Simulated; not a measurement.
Equation of state of potassium, fcc

Computed with DFT, PBE, plane waves (420 eV) with PAW, scalar-relativistic.

The cell is scaled uniformly from the relaxed one, with fractional coordinates and shape fixed. Energies are extrapolated to zero smearing, pressures are those at the given smearing. Magnetic state: spin not included.

```tsv
V (Å³/atom)	E − E₀ (meV/atom)	P (GPa)
65.233	13.7	0.57
68.198	5.5	0.34
71.163	1.2	0.16
74.129	0.0	0.00
77.094	1.5	-0.13
80.059	5.1	-0.23
83.024	10.5	-0.32
```

Question: Fit a third-order Birch-Murnaghan equation.

Answer: V₀ = 73.87 Å³/atom, B₀ = 3.6 GPa, B₀′ = 3.7.

Run times: 7 timed runs behind this (PBE equation of state) took 2.3 to 3.6 s of wall time each (median 2.6 s), on one thread of Intel Xeon Platinum 8259CL (Skylake/Cascade Lake). Shared hosts; development build.
